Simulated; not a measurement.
## rocksalt-structured LuBi

The computed numbers are results of r²SCAN, scalar-relativistic (no spin polarisation) in a plane-wave PAW code at 500 eV, Γ-centred 10×10×10 mesh, 0.05 eV Gaussian smearing. The datasets are the program's generated set soft_2.

```
Lu Bi
1.0
     0.00000    3.10145    3.10145
     3.10145    0.00000    3.10145
     3.10145    3.10145    0.00000
Lu Bi
1 1
Cartesian
  3.1014 3.1014 3.1014
  0.0000 0.0000 0.0000
```

The cell was built from a prototype; rock salt is the usual structure of such lanthanide and actinide compounds.

The cell has space group Fm-3m (read at 0.01 Å). In it the stress is 0.00, 0.00, 0.00, 0.00, 0.00, 0.00 GPa and the largest force component 0.000 eV/Å. Each change below starts from this cell, without further relaxation. Stress is in GPa, positive in compression, in the order xx, yy, zz, yz, xz, xy; energies are counted from the cell above and are free energies with the smearing's entropy, which match forces and stress in a metal.

Q: What happens when atom 1 (Lu) is moved by 0.05 Å along z?

A: The energy changes by 5.6 meV per cell, and the force on it along the shift is -0.226 eV/Å (−F/u = 4.52 eV/Å²). Stress: -0.02, -0.02, 0.18, 0.00, 0.00, 0.00.
```tsv
atom	Fx (eV/Å)	Fy	Fz
Lu1	0.000	0.000	-0.226
Bi2	0.000	0.000	0.226
```
In a harmonic crystal the energy would rise by −½F·u = ½ × 4.52 × 0.05² eV = 5.6 meV, which matches.

Q: What stress follows from an engineering strain of 1 % in zz, atoms carried along?

A: -0.21, -0.21, -1.33, 0.00, 0.00, 0.00 GPa; the energy changes by 2.5 meV per cell.
The change of the stress over the strain gives a clamped-atom stiffness of about 133 GPa for this component, a secant value that lies under the elastic constant in tension and over it in compression, by several per cent for each per cent of strain.
In a harmonic crystal the energy would rise by V(½Cε² − σ₀ε), with σ₀ the stress of the unstrained cell, = 2.5 meV, which matches.

Q: All atoms and the cell are disturbed at random:
```
CELL_PARAMETERS angstrom
0.00880 3.04442 3.09956
3.14483 -0.03561 3.14398
3.10124 3.04524 0.00797
ATOMIC_POSITIONS crystal
Lu 0.50239 0.53994 0.47819
Bi 0.99761 0.96006 0.02181
```
Give the energy change, the stress and the forces.

A: 230.6 meV per cell; stress -0.03, 2.40, 4.52, 1.12, -1.07, 0.63 GPa.
```tsv
atom	Fx (eV/Å)	Fy	Fz
Lu1	-0.437	0.604	-1.269
Bi2	0.437	-0.604	1.269
```

These numbers lack spin–orbit coupling.

Run times: 4 timed runs behind this (r2SCAN single point; inputs of 2 atoms) took 13 to 96 s of wall time each, on 2 threads of Arm Neoverse V1. Launch command: `dft run input.yaml --threads 2 --pin off --max-ram 2662MiB --backend cpu --events-out ev --progress --plain --runs-dir out`. The hosts were shared, so the times are rough. The program was a development build.
